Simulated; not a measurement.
This HfAl3N4 structure is the end of a relaxation. The cell was found from a structure generator's guess, not taken from experiment.

Computed with DFT PBE, scalar-relativistic, plane waves, PAW. Cutoff 420 eV, Γ-centred mesh, Gaussian smearing, no spin polarisation.

```yaml
crystal:
  lattice:
    - [1.47788, 0.85325, 9.87806]
    - [-1.47788, 0.85325, 9.87806]
    - [0.00000, -1.70651, 9.87806]
  atoms:
    - { symbol: Hf, position: [0.00000, 0.00000, 0.00000] }
    - { symbol: Al, position: [0.24589, 0.24589, 0.24589] }
    - { symbol: Al, position: [0.50000, 0.50000, 0.50000] }
    - { symbol: Al, position: [0.75411, 0.75411, 0.75411] }
    - { symbol: N, position: [0.61712, 0.61712, 0.61712] }
    - { symbol: N, position: [0.87281, 0.87281, 0.87281] }
    - { symbol: N, position: [0.12719, 0.12719, 0.12719] }
    - { symbol: N, position: [0.38288, 0.38288, 0.38288] }
```

Energies over the elements count from the elements' standard structures at the same level (N₂ as a molecule), with no fitted energy shifts.

Question: Find its symmetry and describe it.

Answer: R-3m (No. 166), with Hf and Al ordered on rock salt sites. Conventional cell: a = 2.956 Å, c = 29.634 Å. Hf is surrounded by 6 N at 2.25 Å, 6 Hf at 2.96 Å and 6 Al at 3.10 Å; Al on a site of symmetry 3m is surrounded by 6 N at 2.04–2.07 Å, 9 Al at 2.90–2.96 Å and 3 Hf at 3.10 Å; Al on a site of symmetry -3m is surrounded by 6 N at 2.07 Å; N on its first site has 3 Al at 2.04 Å and 3 Hf at 2.25 Å; 1 more site not described.

Question: What is its formation energy per atom?

Answer: −1.19 eV/atom. It lies below the elements, which doesn't yet make it stable against other compounds or structures.

Question: Is it a metal?

Answer: Yes, bands cross the Fermi level on the 12×12×12 mesh, though with few states there, as in a semimetal.

The last run used a 12×12×12 mesh for its 8-atom cell and Gaussian smearing of 0.10 eV. Spin–orbit coupling, which can matter for Hf, is left out. Symmetry constrained the relaxation, so the result can be a saddle point.

Wall-clock times with 8 atoms in the input, where recorded: PBE single point, 7.1 s; PBE cell relaxation (2 runs), 62 s to 1.9 min each. They ran on one thread of Intel Xeon Platinum 8375C (Ice Lake). Launch command: `dft run input.yaml --threads 1 --pin off --max-ram 2560MiB --backend cpu --events-out ev --progress --plain --runs-dir out`. Each time covers all that its run computed. The hosts were shared, and the program was a development build.
